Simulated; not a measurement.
Free-standing sheet of TePbSe (a trial structure of the 1T type):

```
CELL_PARAMETERS angstrom
3.88269 0.00000 0.00000
-1.94135 3.36251 0.00000
0.00000 0.00000 32.00000
ATOMIC_POSITIONS crystal
Pb 0.00000 0.00000 0.50677
Se 0.33333 0.66667 0.55925
Te 0.66667 0.33333 0.43398
```

The calculation used DFT PBE+D3(BJ), scalar-relativistic, plane waves, PAW. Cutoff 420 eV; k points 12×12×1 on the computed 3-atom cell (Γ-centred); Gaussian smearing, width 0.10 eV; no spin polarisation. No periodic images along c.

Without a field its gap is none (metal or semimetal).

Q: An external electric field is applied along +c with the atoms held. How do the gap, the energy and the largest force respond?

A:
| field (V/Å) | gap | ΔE (meV/cell) | largest force (eV/Å) |
| --- | --- | --- | --- |
| -0.20 | none (metal or semimetal) | -14.4 | 0.031 |
| +0.10 | none (metal or semimetal) | 0.2 | 0.015 |
| +0.20 | none (metal or semimetal) | -4.2 | 0.030 |
| +0.35 | none (metal or semimetal) | -19.5 | 0.053 |

Spin-orbit coupling is left out, which matters for the bands of heavy elements.

Wall times with 3 atoms in the input: PBE+D3(BJ) single point (4 runs), 35 to 38 s each; PBE+D3(BJ) cell relaxation, 2.3 min. They ran on one thread (processor not recorded). Each time covers all that its run computed. The program was a development build.
